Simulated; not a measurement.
# ThX2 (MgCu2-type): trends with X

Method: PBE, scalar-relativistic; spin polarisation where moments were expected; PAW, 420 eV, Gaussian smearing of 0.05 eV.

Each member was relaxed to zero pressure in space group Fd-3m; constants are those of the conventional cell. Not every member need form in this structure.

| X | a (Å) | V (Å³/atom) | shortest unlike bond (Å) | gap (eV) | B0 (GPa) | E_f (eV/atom) |
| --- | --- | --- | --- | --- | --- | --- |
| Mg | 8.558 | 26.11 | 3.55 | metal | 51 | 0.02 |
| Ru | 7.669 | 18.79 | 3.18 | metal | 173 | -0.29 |
| Os | ? | ? | ? | ? | ? | ? |
| Ir | 7.707 | 19.07 | 3.20 | metal | 203 | -0.80 |

Q: Estimate the row for X = Os.

A: a (Å) 7.723, V (Å³/atom) 19.19, shortest unlike bond (Å) 3.20, gap (eV) metal, B0 (GPa) 211, E_f (eV/atom) -0.23.

The volume runs from 18.79 Å³/atom (Ru) to 26.11 Å³/atom (Mg). All members are metals at this level.

Os has 32 electrons more than Ru, yet its cell differs by only +2.2 % in volume: the lanthanide contraction and relativistic effects offset the extra shell.

The heavy elements are treated without spin–orbit coupling. E_f is the formation energy from the elements run alike, at 0 K, without zero-point energy; it is good to about 0.01 eV/atom as a calculation.

All runs used the PAW datasets of the set soft_2.

Timing: 31 of the runs behind this (PBE single point; inputs of 6 atoms) took 2 to 28 s of wall time each (median 3.3 s), on 4 threads of various Arm Neoverse processors. Launch command: `dft run input.yaml --threads 4 --pin off --max-ram 8192MiB --backend cpu --events-out ev --progress --plain --runs-dir out`. The hosts were shared with other jobs. The program was a development build.
